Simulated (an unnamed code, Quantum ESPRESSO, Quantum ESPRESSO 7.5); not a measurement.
# Thickness dependence of honeycomb InSb

Aim: screening, gap and ionisation potential of honeycomb InSb against the number of layers.

Calculated with Quantum ESPRESSO 7.5; plane-wave DFT, PBEsol, GBRV ultrasoft pseudopotentials (geometry by the unnamed code with PAW datasets; geometry under PBE and PBE-D3(BJ)).

## 1. The starting structure

The cell holds 2 atoms: 1 Sb and 1 In. Cell: a = 4.650 Å, b = 4.650 Å, c = 17.750 Å, α = 90.0°, β = 90.0°, γ = 120.0°. It derives from InSb. Vacuum lies along c.

This sheet is a model structure: its symmetry is held, and its stability is not tested here.

## 2. Relaxation with the unnamed code, 1 layer

The geometry comes first, from a plane-wave PAW code, so that the later runs on this slab share one structure.

The input, input.yaml:

```yaml
crystal:
  lattice:
    - [4.65, 0.0, 0.0]
    - [-2.325, 4.0270181276, 0.0]
    - [0.0, 0.0, 17.75]
  atoms:
    - { symbol: Sb, position: [0.6666666667, 0.3333333333, 0.4788732394] }
    - { symbol: In, position: [0.3333333333, 0.6666666667, 0.5211267606] }
kpoints:
  mp_grid: { grid: [6, 6, 1] }
hamiltonian:
  xc: pbe
scf:
  occupations: { method: fermi_dirac, width: 0.05 }
  convergence: { dr2_threshold: 1.0e-08 }
efield:
  axis: 3
  dipole_correction: true
  ramp_position: 0.97
  ramp_width: 0.04
relax:
  f_tol: 0.01
  cell: { fix: [c, alpha, beta] }
output:
  write_potential: true
  write_density: true
  volumetric_format: npy
```

On the command line:

```console
$ dft run input.yaml --threads 4 --pin off --max-ram 8192MiB --backend cpu --events-out ev --progress --plain --runs-dir out
```

Numbers of over 12 decimals in the logs are rounded to 6 here.

The log of the run:

```text
Warning: relax.cell: scf.convergence.dr2_threshold = 1e-8 eV is looser than the 2e-10 eV advised for a relaxation that steers and ends on the stress (1e-10 eV for each atom of the cell: 2). What an SCF threshold leaves in a stress goes as its square root, and in the free energy as the threshold itself, and one threshold admits the most on a small cell: [figures from the program's tests cut] Set scf.convergence.dr2_threshold to 2e-10 eV or tighter. The threshold is an SCF's pass mark: one that does not reach it within its budget of iterations ends unconverged, or closes short of it on a stop that the run arms, and scf.convergence.dr2_threshold's page says what that costs each kind of run
Engine: dft, aarch64-unknown-linux-gnu
Pseudopotentials: kind: paw
Pseudopotential: Sb, paw, valence charge 15, recommended cutoff 420 eV (normal), Sb.paw
Pseudopotential: In, paw, valence charge 13, recommended cutoff 420 eV (normal), In.paw
Functional definition: PBE
  parameter kappa = 0.804
  parameter beta = 0.066725
  exchange = pbe_x(kappa = kappa, mu = beta*pi^2/3)
  correlation = pbe_c(beta = beta)
Crystal: 2 atoms, lattice volume = 332.380 Å³
Basis set: ecut = 420 eV, 6521 PW (Γ), exchange–correlation on 64×64×240 points (8 copies of the dense FFT grid, shifted against one another)
Bands: 18, of which v1, the nominal top of the filled ones, is band 14 counted from 1 (13 counted from 0)
Symmetry: 6 space group operations
Space group: P3m1 (ITA 156), of the structure as read, at distance tolerance 6.9e-5 Å
k-points: 7 of 36 (time reversal used)
Non-local potential: Sb, projectors of the file, l = 0: 2, l = 1: 2, l = 2: 2, l = 3: 2
Non-local potential: In, projectors of the file, l = 0: 2, l = 1: 2, l = 2: 2, l = 3: 2
PAW form: soft (Blöchl's): semilocal exchange-correlation on the pseudo side does not see the compensation charge
PAW one-centre angular grid: Sb, 590 points (default); XC on 64 Gauss nodes
PAW one-centre angular grid: In, 590 points (default); XC on 64 Gauss nodes
Initial density: superposition of atomic densities (neutral atoms: chi_scale 0, normalization atom), corrected by the library's trained network
Initial wavefunctions: pseudopotential atomic-orbital guess
Functional: x = pbe(κ = 0.804, μ = 0.219515), c = pbe(β = 0.066725)
SCF iter   1: F=—  HF=-12081.816925 eV  |F-HF|=—  |Δ(HF+E_count)|=         —  Δρ=1.12e-3  dr2=1.01e-2  ethr=1.77e-3  p=0.046 e·Å  D=2.48e-2 V/Å  ΔV_dip=-0.44 eV  dr2_dipole=1.51e-3  V_vac-E_F(+/−)=4.26/4.70 eV  ⟨swp⟩=7.6  Hψ=740  notcnv=0
efield: sawtooth ramp at fractional position 0.9700 (set: `efield.ramp_position`, or a place that a band, a saddle search or an elastic batch's reference lends), width 0.0400; the density the first Hamiltonian is built on has a dipole p = 0.046 e·Å; the dipole correction subtracts the counter field D = 2.48e-2 V/Å, which shifts the + side's vacuum level by -0.44 eV against the − side's; the planar-averaged density in the ramp window peaks in size at 1.1e-5 e/Å³
preconditioner: auto → Resta (q_TF=auto, 1.806 Å⁻¹)  ε∞=1.4  [insulator: Δε(μ)=0.716 eV  Ē_g=13.158 eV  σ=0.050 eV  W_gap=1.00  n_scr=40 (ndim 8)  ℏωp=8.6 eV  f_vac=0.722  D(μ)=0.00/eV (n_scr^D=0)  ε∞_Penn≈1.4  vacuum switching on, ρ_ref=1.3e-2 e/Å³]
SCF iter   2: F=—  HF=-12081.817792 eV  |F-HF|=—  |Δ(HF+E_count)|=   8.67e-4  Δρ=7.59e-4  dr2=6.49e-3  ethr=3.59e-5  p=0.074 e·Å  D=4.05e-2 V/Å  ΔV_dip=-0.72 eV  dr2_dipole=8.04e-4  V_vac-E_F(+/−)=4.08/4.80 eV  ⟨swp⟩=2.1  Hψ=274  notcnv=0
SCF iter   3: F=—  HF=-12081.817606 eV  |F-HF|=—  |Δ(HF+E_count)|=   1.85e-4  Δρ=4.08e-4  dr2=1.42e-3  ethr=2.32e-5  p=0.061 e·Å  D=3.31e-2 V/Å  ΔV_dip=-0.59 eV  dr2_dipole=2.31e-4  V_vac-E_F(+/−)=4.15/4.73 eV  ⟨swp⟩=3.0  Hψ=238  notcnv=0
SCF iter   4: F=—  HF=-12081.818264 eV  |F-HF|=—  |Δ(HF+E_count)|=   6.57e-4  Δρ=2.00e-4  dr2=2.06e-4  ethr=5.06e-6  p=0.066 e·Å  D=3.62e-2 V/Å  ΔV_dip=-0.64 eV  dr2_dipole=2.02e-5  V_vac-E_F(+/−)=4.10/4.75 eV  ⟨swp⟩=3.1  Hψ=216  notcnv=0
SCF iter   5: F=—  HF=-12081.818462 eV  |F-HF|=—  |Δ(HF+E_count)|=   1.99e-4  Δρ=8.60e-5  dr2=2.72e-5  ethr=7.37e-7  p=0.069 e·Å  D=3.75e-2 V/Å  ΔV_dip=-0.67 eV  dr2_dipole=1.85e-6  V_vac-E_F(+/−)=4.08/4.75 eV  ⟨swp⟩=2.6  Hψ=189  notcnv=0
SCF iter   6: F=—  HF=-12081.818493 eV  |F-HF|=—  |Δ(HF+E_count)|=   3.08e-5  Δρ=3.12e-5  dr2=3.32e-6  ethr=9.72e-8  p=0.070 e·Å  D=3.80e-2 V/Å  ΔV_dip=-0.67 eV  dr2_dipole=1.05e-9  V_vac-E_F(+/−)=4.08/4.75 eV  ⟨swp⟩=2.0  Hψ=232  notcnv=0
SCF iter   7: F=—  HF=-12081.818518 eV  |F-HF|=—  |Δ(HF+E_count)|=   2.52e-5  Δρ=9.96e-6  dr2=2.56e-7  ethr=1.19e-8  p=0.070 e·Å  D=3.80e-2 V/Å  ΔV_dip=-0.67 eV  dr2_dipole=1.05e-8  V_vac-E_F(+/−)=4.08/4.75 eV  ⟨swp⟩=2.0  Hψ=224  notcnv=0
SCF iter   8: F=—  HF=-12081.818518 eV  |F-HF|=—  |Δ(HF+E_count)|=   2.27e-7  Δρ=1.66e-6  dr2=1.38e-8  ethr=9.13e-10  p=0.070 e·Å  D=3.80e-2 V/Å  ΔV_dip=-0.67 eV  dr2_dipole=2.69e-11  V_vac-E_F(+/−)=4.08/4.75 eV  ⟨swp⟩=2.0  Hψ=233  notcnv=0
SCF iter   9: F=-12081.818518 eV  HF=-12081.818518 eV  |F-HF|=8.99e-10  |Δ(HF+E_count)|=   9.88e-9  Δρ=2.80e-7  dr2=2.50e-10  ethr=3.57e-11  p=0.070 e·Å  D=3.80e-2 V/Å  ΔV_dip=-0.67 eV  dr2_dipole=1.89e-12  V_vac-E_F(+/−)=4.08/4.75 eV  ⟨swp⟩=9.1  Hψ=777  notcnv=0
SCF 1 converged in 9 iterations: F = -12081.818518 eV  dr2 = 2.50e-10
  greatest PAW one-centre occupation: 0.995 electrons in one spin orbital (limit 2), on the Sb atom at site 0 (counted from 0), in its partial waves of l = 2
relax step   1: F+E_penalty+E_count = -12081.81851844 eV  Δ(F+E_penalty+E_count) = +0.000e0 eV  max|allowed force component| = 6.934e-2 eV/Å  Δτ_max = 0.0000 Å  P = +0.130 GPa  Ω = 332.380 Å³  fix = [c, alpha, beta]  reactions: c +0.025 GPa  (9 SCF iters, accepted)
Crystal: 2 atoms, lattice volume = 334.984 Å³
Basis set: ecut = 420 eV, 6545 PW (Γ), exchange–correlation on 64×64×240 points (8 copies of the dense FFT grid, shifted against one another)
Initial density: handed on by an earlier stage of this run
Initial wavefunctions: those handed on with the density
iter 1 solved again at ethr=2.66e-6 eV; its pass at ethr=3.10e-3 eV (dr2=7.46e-4 eV) is discarded
SCF iter   1: F=—  HF=-12081.820469 eV  |F-HF|=—  |Δ(HF+E_count)|=         —  Δρ=4.41e-4  dr2=6.73e-4  ethr=2.66e-6  p=0.070 e·Å  D=3.80e-2 V/Å  ΔV_dip=-0.67 eV  dr2_dipole=9.04e-8  V_vac-E_F(+/−)=4.04/4.71 eV  ⟨swp⟩=3.1  Hψ=910  notcnv=0
[...]
preconditioner: auto → Resta (q_TF=auto, 1.803 Å⁻¹)  ε∞=1.4  [insulator: Δε(μ)=0.700 eV  Ē_g=13.130 eV  σ=0.050 eV  W_gap=1.00  n_scr=40 (ndim 8)  ℏωp=8.6 eV  f_vac=0.722  D(μ)=0.00/eV (n_scr^D=0)  ε∞_Penn≈1.4  vacuum switching on, ρ_ref=1.3e-2 e/Å³]
SCF iter   2: F=—  HF=-12081.821008 eV  |F-HF|=—  |Δ(HF+E_count)|=   6.78e-5  Δρ=1.05e-4  dr2=3.32e-5  ethr=6.97e-7  p=0.072 e·Å  D=3.87e-2 V/Å  ΔV_dip=-0.69 eV  dr2_dipole=1.77e-8  V_vac-E_F(+/−)=4.07/4.75 eV  ⟨swp⟩=2.0  Hψ=143  notcnv=0
SCF iter   3: F=—  HF=-12081.821003 eV  |F-HF|=—  |Δ(HF+E_count)|=   5.04e-6  Δρ=2.64e-5  dr2=9.62e-6  ethr=1.18e-7  p=0.072 e·Å  D=3.87e-2 V/Å  ΔV_dip=-0.69 eV  dr2_dipole=2.04e-6  V_vac-E_F(+/−)=4.07/4.76 eV  ⟨swp⟩=2.0  Hψ=189  notcnv=0
SCF iter   4: F=—  HF=-12081.821027 eV  |F-HF|=—  |Δ(HF+E_count)|=   2.34e-5  Δρ=1.17e-5  dr2=1.79e-6  ethr=3.44e-8  p=0.071 e·Å  D=3.83e-2 V/Å  ΔV_dip=-0.68 eV  dr2_dipole=3.12e-7  V_vac-E_F(+/−)=4.08/4.76 eV  ⟨swp⟩=2.0  Hψ=187  notcnv=0
SCF iter   5: F=—  HF=-12081.821026 eV  |F-HF|=—  |Δ(HF+E_count)|=   2.75e-7  Δρ=4.13e-6  dr2=6.93e-8  ethr=6.41e-9  p=0.071 e·Å  D=3.84e-2 V/Å  ΔV_dip=-0.68 eV  dr2_dipole=3.07e-9  V_vac-E_F(+/−)=4.08/4.76 eV  ⟨swp⟩=2.0  Hψ=139  notcnv=0
SCF iter   6: F=-12081.821026 eV  HF=-12081.821026 eV  |F-HF|=2.29e-9  |Δ(HF+E_count)|=   2.47e-8  Δρ=9.59e-7  dr2=3.17e-9  ethr=3.57e-11  p=0.071 e·Å  D=3.84e-2 V/Å  ΔV_dip=-0.68 eV  dr2_dipole=5.93e-11  V_vac-E_F(+/−)=4.08/4.76 eV  ⟨swp⟩=9.1  Hψ=831  notcnv=0
SCF 3 converged in 6 iterations: F = -12081.821026 eV  dr2 = 3.17e-9
relax step   3: F+E_penalty+E_count = -12081.82102641 eV  Δ(F+E_penalty+E_count) = -7.095e-4 eV  max|allowed force component| = 4.977e-3 eV/Å  Δτ_max = 0.0116 Å  P = +0.010 GPa  Ω = 335.741 Å³  energy of the carried Pulay correction = -1.395e-4 eV  fix = [c, alpha, beta]  reactions: c -0.002 GPa  (6 SCF iters, accepted)
Initial wavefunctions: pseudopotential atomic-orbital guess (no wavefunctions were taken with the density)
iter 1 solved again at ethr=9.94e-7 eV; its pass at ethr=3.10e-3 eV (dr2=2.78e-4 eV) is discarded
SCF iter   1: F=—  HF=-12081.821124 eV  |F-HF|=—  |Δ(HF+E_count)|=         —  Δρ=7.25e-6  dr2=3.45e-8  ethr=9.94e-7  p=0.071 e·Å  D=3.84e-2 V/Å  ΔV_dip=-0.68 eV  dr2_dipole=1.01e-10  V_vac-E_F(+/−)=4.08/4.76 eV  ⟨swp⟩=3.0  Hψ=1082  notcnv=0
efield: sawtooth ramp at fractional position 0.9700 (set: `efield.ramp_position`, or a place that a band, a saddle search or an elastic batch's reference lends), width 0.0400; the density the first Hamiltonian is built on has a dipole p = 0.071 e·Å; the dipole correction subtracts the counter field D = 3.84e-2 V/Å, which shifts the + side's vacuum level by -0.68 eV against the − side's; the planar-averaged density in the ramp window peaks in size at 4.8e-8 e/Å³
eigensolver tolerance schedule: the retry pair's looser diagonalisation over-reported the residual by 8065.28 of it (diagonalisation noise at an unbounded share of the residual, at the tolerance the schedule requests for it); recorded, not acted on — ethr = c·dr2/N_el stays at c = 1.0e-1
preconditioner: auto → Resta (q_TF=auto, 1.803 Å⁻¹)  ε∞=1.4  [insulator: Δε(μ)=0.702 eV  Ē_g=13.138 eV  σ=0.050 eV  W_gap=1.00  n_scr=40 (ndim 8)  ℏωp=8.6 eV  f_vac=0.721  D(μ)=0.00/eV (n_scr^D=0)  ε∞_Penn≈1.4  vacuum switching on, ρ_ref=1.3e-2 e/Å³]
SCF iter   2: F=—  HF=-12081.821161 eV  |F-HF|=—  |Δ(HF+E_count)|=   3.69e-5  Δρ=3.08e-6  dr2=6.48e-9  ethr=3.57e-11  p=0.071 e·Å  D=3.84e-2 V/Å  ΔV_dip=-0.68 eV  dr2_dipole=1.29e-10  V_vac-E_F(+/−)=4.08/4.76 eV  ⟨swp⟩=10.4  Hψ=1158  notcnv=0
SCF iter   3: F=-12081.821165 eV  HF=-12081.821164 eV  |F-HF|=6.57e-7  |Δ(HF+E_count)|=   3.06e-6  Δρ=1.06e-6  dr2=3.92e-9  ethr=2.31e-11  p=0.071 e·Å  D=3.84e-2 V/Å  ΔV_dip=-0.68 eV  dr2_dipole=7.15e-10  V_vac-E_F(+/−)=4.08/4.76 eV  ⟨swp⟩=7.6  Hψ=876  notcnv=0
SCF 4 converged in 3 iterations: F = -12081.821165 eV  dr2 = 3.92e-9
relax step   4: F+E_penalty+E_count = -12081.82116480 eV  Δ(F+E_penalty+E_count) = -1.384e-4 eV  max|allowed force component| = 5.025e-3 eV/Å  Δτ_max = 0.0000 Å  P = +0.010 GPa  Ω = 335.741 Å³  fix = [c, alpha, beta]  reactions: c -0.002 GPa  stress off target by 1.55e-2 GPa on what of the cell is left free  SCF on the basis re-selected at this cell (its energy is not comparable with the rows above)  (3 SCF iters)
basis re-selected at this cell: Δ(F+E_penalty+E_count) = -1.384e-4 eV, ΔP = -0.000 GPa vs the last step (what re-selecting the basis moved, of the pressure what is left beyond the Pulay correction that the steps carried, after the strain that the cell walked since its last selection, with what the two solves' SCF thresholds leave and, on support functions, any second-order correction that the steps lacked; it is no m [...]
WARN: The input density's exchange-correlation potential varies sharply where the density is thin. Do not read a vacuum level from v_tot or v_xc, or from such a field of the output density. On a cell that repeats whose density bears no net charge and no dipole along the vacuum's axis use v_es (v_loc + v_h of the components); under efield.dipole_correction with no amplitude use v_es + v_field, which holds any external [...]
SCF converged after 3 iterations
Free energy (F): -12081.821165 eV
Harris-Foulkes:  -12081.821164 eV  (|F-HF|=6.57e-7)
Internal energy: -12081.821098 eV  (E = F + TS)
E sigma→0 (E₀):  -12081.821131 eV
Entropy (-TS):   -0.000067 eV (-0.033 meV/atom)
Fermi energy:    -2.057450 eV
Dipole field:    D = 0.038432 V/Å  (p = 0.071308 e·Å, saw-weighted, corrected)
Work function:   Φ+ = 4.0772 eV   Φ− = 4.7594 eV
Levels:          The Fermi level and band energies are counted from a zero that moves with the ramp; work functions are not
--- Per-component energies (eV) ---
  E_band       = -517.532825
  E_kinetic    = 447.783233
  E_local      = -11476.571813  (includes V_loc(G=0)·N_el)
  E_nonlocal   = 729.009232
  E_hartree    = 5386.473394
  E_xc         = -352.450487
  E_vxc        = -193.592476  (∫ρ·V_xc dr)
  E_paw        = -8729.571182  (= ΣΔE_a)
  E_vpaw       = -796.949596  (= ΣTr[D̂ρ^β])
  E_aug_tail   = 0.000024  (compensation charges beyond the density's cutoff)
  E_efield     = 0.001370  (sawtooth field / dipole correction)
  E_vefield    = -0.158732  (∫n·V_field dr)
  E_ewald      = 1913.505131
  E_smearing   = -0.000067  (= −TS)
  E_closure    = -0.000000  (closes the sum)
  Σ components = -12081.821165   (vs F -12081.821165, Δ=0.00e0)
--- Forces (eV/Å), atoms counted from 1 ---
  atom   1  Sb     0.00000000     0.00000000     0.00501516
  atom   2  In     0.00000000    -0.00000000    -0.00503515
  max |Σ_I F_I| component: 2.00e-5 eV/Å
--- Stress (GPa, compression-positive) ---
        0.015462      -0.000000       0.000000
       -0.000000       0.015462      -0.000000
        0.000000      -0.000000      -0.001912
  P = ⅓ Tr σ = 0.0097 GPa (0.097 kbar)
--- Band table (eV; the first three rows and the last of 7) ---
  k-point 0: bands = [... 10 lower, -11.6641, -4.7142, -2.4340, -2.4340, -1.7316, 0.4304, 1.6788, 1.6788]
  k-point 1: bands = [... 10 lower, -11.4673, -5.1828, -3.4725, -2.7976, -0.5550, 0.5135, 1.6130, 2.3865]
  k-point 2: bands = [... 10 lower, -10.9623, -6.5978, -3.3424, -3.2859, -0.7378, 0.1962, 2.2647, 3.1717]
  k-point 6: bands = [... 10 lower, -10.4071, -7.4495, -4.7468, -2.4836, -1.1092, 2.0948, 2.7060, 3.2376]
--- Relaxed structure (3 steps of the walk, 3 accepted, 1 SCFs on fresh bases) ---
  F+E_penalty+E_count = -12081.82116480 eV   max|allowed force component| = 5.025e-3 eV/Å   (the final SCF, on the basis selected at the relaxed cell)
  cell:  # Å, volume = 335.7407 Å³
    - [4.673449, 0.0, 0]
    - [-2.336724, 4.047325, 0]
    - [0, 0, 17.75]
  atoms:
    - { symbol: Sb, position: [0.666667, 0.333333, 0.478351] }
    - { symbol: In, position: [0.333333, 0.666667, 0.521649] }
```

The job ended after 3.8 s (4 threads of Arm Neoverse V2, shared host; peak memory 0.56 GiB).

The steps of the relaxation:

```
step  energy less that of the first step (eV)  largest force component (eV/Å)  pressure (GPa)  volume (Å³)
   1                                   0.0000                          0.0693            0.13       332.38
   2                                  -0.0018                          0.0537            0.00       334.98
   3                                  -0.0025                          0.0050            0.01       335.74
  4*                                  -0.0026                          0.0050            0.01       335.74
```

Relaxation steps marked * repeat the geometry before them on a plane-wave basis chosen anew for their cell, so energy and pressure can jump there.

Forces are held to the 6 operations that the run works with; a distortion that breaks them can't arise in this run.

```
cell as run  before  after  change
      a (Å)   4.650  4.673  +0.5 %
      b (Å)   4.650  4.673  +0.5 %
```

Final coordinates:

```xyz
2
Lattice="4.6734 0.0000 0.0000 -2.3367 4.0473 0.0000 0.0000 0.0000 17.7500" Properties=species:S:1:pos:R:3
Sb    2.3367    1.3491    8.4907
In    0.0000    2.6982    9.2593
```

Read from the output:

| Property | Result |
| --- | --- |
| free energy | -12081.8212 eV |
| Fermi energy | -2.057 eV |
| gap by band count | 0.7024 eV |
| symmetry operations | 6 |
| dipole along the normal | 0.07131 e·Å |
| vacuum level at the upper face over a Fermi level inside the gap | 4.077 eV |
| vacuum level at the lower face over a Fermi level inside the gap | 4.759 eV |

(Part 1 of 8 ends here.)

[Logs are printed without paths, hosts, clocks, repeated set-up lines and the standing remarks that a program may print on its own settings, such as how far it seeks lower states.]

[Hosts, paths, dates, database ids (printed as entryN), source tags and the programs' standing remarks are cut or masked in the printed files.]

[Maps of the electrostatic potential energy from the unnamed code leave out the sawtooth potential of an applied field or a dipole correction, so their vacuum need not be flat; planar profiles and work functions include it.]
